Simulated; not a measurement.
Here is an unrelaxed guess for Cd₃HgO₄.

```xyz
8
Lattice="3.6300 0.0000 0.0000 0.0000 3.6300 0.0000 0.0000 0.0000 10.2671" Properties=species:S:1:pos:R:3 pbc="T T T"
Cd    1.8150    1.8150    2.5668
Cd    0.0000    0.0000    5.1335
Cd    1.8150    1.8150    7.7003
Hg    0.0000    0.0000    0.0000
O     0.0000    0.0000    2.5668
O     1.8150    1.8150    5.1335
O     0.0000    0.0000    7.7003
O     1.8150    1.8150    0.0000
```

Method: DFT PBE, scalar-relativistic, plane waves, PAW. Settings: cutoff 420 eV, Γ-centred mesh 6×6×2 on the computed 8-atom cell, Gaussian smearing of 0.10 eV; no spin polarisation.

Formation energies are uncorrected and refer to the elements' standard structures at the same level (O₂ as a molecule). The references include crystalline Hg.

**Question.** What does a single point on this coarse mesh give?

**Answer.** The pressure is -14.8 GPa (the mean over three directions, positive in compression), the largest force is 0.24 eV/Å, and the energy is −0.61 eV/atom against the elements. The shortest distance is 2.57 Å.

**Question.** How much does it gain on relaxing, and where does it end?

**Answer.** Relaxing gains about 0.17 eV/atom (the start's value is from the coarse mesh, so the gain is rough) in 13 ionic steps and ends at −0.78 eV/atom on the finer mesh. The symmetry stays P4/mmm (No. 123). The volume per atom shrinks by 17.7 %, from 16.9 to 13.9 Å³. The shortest distance goes from 2.57 Å (Cd–O and Hg–O) to 2.36 Å (Cd–O). Conventional cell: a = 3.389 Å, c = 9.690 Å. Around Cd on a site of symmetry 4mm lie 6 O at 2.39–2.46 Å; Hg has 6 O at 2.40–2.48 Å; O on a site of symmetry 4mm has 5 Cd at 2.36–2.40 Å and 1 Hg at 2.48 Å; 3 more sites not described.

The last run used a 12×12×4 mesh (in the run's order of axes) for its 8-atom cell and Gaussian smearing of 0.10 eV. These runs have no spin–orbit coupling, which can matter for Hg. The relaxation can't lower the symmetry of the start. A structure relaxed within its symmetry needn't be a true minimum.

Wall time of the runs with 8 atoms in the input, where recorded: PBE single point, 3.8 s; PBE cell relaxation (2 runs), 32 to 84 s each. They ran on one thread of Intel Xeon 6975P-C (Granite Rapids). Launch command: `dft run input.yaml --threads 1 --pin off --max-ram 2560MiB --backend cpu --events-out ev --progress --plain --runs-dir out`. This isn't a like-for-like benchmark. The hosts were shared, and the program was a development build.
